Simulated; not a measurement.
¹⁷O NMR of the central transition in H3OF at a changed volume

Cell: a Materials Project structure (computed, not necessarily an observed phase), relaxed with PBE at fixed cell and then changed (volume scaled by 0.98).

Space group Pnma (No. 62); a = 5.8526, b = 4.1432, c = 6.0616 Å.

```csv
site,Wyckoff,site symmetry,x,y,z
H1,4c,.m.,0.8022,0.2500,0.5411
H5,8d,1,0.1013,0.5458,0.2409
O,4c,.m.,0.5775,0.7500,0.1652
F,4c,.m.,0.6344,0.2500,0.3734
```

One atom of each set is listed.

All values are calculated (DFT, PBE, plane waves and PAW, scalar-relativistic, 420 eV cutoff, Γ-centred 4×5×4 k-points, Fermi–Dirac smearing 0.02 eV), not measured.

¹⁷O has I = 5/2 and Q = -25.58 mb (Pyykkö 2018); at 11.7 T its Larmor frequency is ν₀ = 67.6 MHz. Only the quadrupole interaction is simulated: positions count from each site's isotropic chemical shift, and shift anisotropy, dipolar and J coupling are left out.

Simulated pattern of one O site (static powder, Gaussian broadening 1 kHz):

| offset (kHz) | height |
| --- | --- |
| -17.10 | 0 |
| -16.39 | 3 |
| -15.69 | 33 |
| -14.99 | 92 |
| -14.29 | 100 |
| -13.59 | 72 |
| -12.89 | 57 |
| -12.19 | 49 |
| -11.49 | 44 |
| -10.79 | 41 |
| -10.09 | 38 |
| -9.39 | 37 |
| -8.69 | 35 |
| -7.99 | 34 |
| -7.29 | 33 |
| -6.59 | 32 |
| -5.89 | 31 |
| -5.19 | 31 |
| -4.49 | 30 |
| -3.79 | 30 |
| -3.09 | 30 |
| -2.39 | 30 |
| -1.69 | 30 |
| -0.99 | 30 |
| -0.28 | 28 |
| 0.42 | 24 |
| 1.12 | 24 |
| 1.82 | 24 |
| 2.52 | 25 |
| 3.22 | 27 |
| 3.92 | 28 |
| 4.62 | 30 |
| 5.32 | 33 |
| 6.02 | 37 |
| 6.72 | 45 |
| 7.42 | 61 |
| 8.12 | 81 |
| 8.82 | 39 |
| 9.52 | 3 |
| 10.22 | 0 |

Question: Which |C_Q| and η does the pattern imply?

Answer: The pattern spans 24.2 kHz before broadening and its centre of gravity is at -4.52 kHz, which fixes P_Q; the places of the horns and steps fix η. That gives P_Q = 7.13 MHz, |C_Q| = 7.13 MHz and η = 0.03. The sign of C_Q can't be read from the pattern.

At O V_zz stands upright on the plane through its three neighbours (within 1°).

The atoms aren't relaxed in the changed cell (largest force 0.3 eV/Å).

The run took 7.4 s of wall time (7.5 s of CPU time) and 0.52 GiB at its peak, on 1 thread of Intel Xeon 6975P-C (Granite Rapids) (x86_64; 2 cores open to the job, memory cap 2.5 GiB, no GPU), a shared host with a load of 0.4 a core.
